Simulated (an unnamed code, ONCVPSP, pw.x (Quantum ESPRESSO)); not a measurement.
**From atom to crystal: ONCV potential for Ra**

ONCVPSP 4.0.1.1 (patched build) input, shortened (lines: element, Z, core and valence counts, functional; n l f; lmax; l rc ep ncon nbas qcut; lloc lpopt rc5 dvloc0; l nproj debl; icmod fcfact rcfact), PBE, scalar-relativistic:

```
  Ra 88.00   13    3        4      upf
    1    0    2.00
    2    0    2.00
    2    1    6.00
    3    0    2.00
    3    1    6.00
    3    2   10.00
    4    0    2.00
    4    1    6.00
    4    2   10.00
    4    3   14.00
    5    0    2.00
    5    1    6.00
    5    2   10.00
    6    0    2.00
    6    1    6.00
    7    0    2.00
    2
    0    2.45    0.00    4    8    5.60
    1    3.20    0.00    4    8    4.20
    2    2.60    0.08    3    6    3.10
    4    5    2.35    6.00
    0    3    3.20
    1    2    4.00
    2    2    1.70
    2    0.35    0.90
```

In the d channel the program set the typed energies aside and used 0.050, 1.750 Ha.

Atomic tests: cutoffs needed: 10 Ha and 12 Ha (the cutoffs (Ha) at which the residual kinetic energy of the hardest occupied pseudo-wave falls to 1 and 0.1 mHa per electron); ghost test: no bound ghost flagged; GHOST(+) flagged for s at 83.6 eV, p at 369.9 eV; largest excitation error: -20 meV (all-electron minus pseudo) for 6s1 6p6 7s2, out of 4 test configurations.

Crystal test: bcc Ra in pw.x 7.5, no spin, 9³ k-points, Fermi–Dirac smearing 0.01 Ry, cutoffs 50/200 Ry. The reference is all-electron LAPW (unnamed code) with the same functional, mesh and smearing; V0 and B0 come from Birch–Murnaghan fits to the pressures at five volumes. Errors are pseudo minus all-electron; Δ is the rms difference of the E(V) curves that follow from these fits, minima aligned, over ±6 % about the mean V0. Mesh and smearing are coarse, so the numbers serve the comparison and aren't converged zero-temperature values; the lattice is a test structure that the element need not adopt.

All-electron: a0 = 5.221 Å (V0 = 71.15 Å³/atom), B0 = 7.5 GPa.

Question: How far does the potential miss the all-electron equation of state?

Answer: mean pressure error (GPa): +0.09. The pressure does not cross zero within the volumes sampled, so no fit is given.

```
V (Å³/atom)  P all-electron (GPa)  P pseudo (GPa)
     64.820                  0.81            0.93
     66.526                  0.56            0.66
     68.232                  0.34            0.42
     69.938                  0.13            0.21
     71.644                 -0.05            0.02
```

Question: At the middle volume, how do free energy and pressure move when the wave cutoff is lowered (ecutrho kept at four times it)?

Answer:

```tsv
cutoff (Ry)	shift of F (meV/atom)	shift of P (GPa)
22	+22.6	-0.39
30	+1.3	-0.01
40	+0.1	-0.00
```

The run at the middle volume (35 k-points, 7 iterations) took about 15 s on one core of a shared host (Neoverse-V1, 64 threads, 503 GiB, load 46).
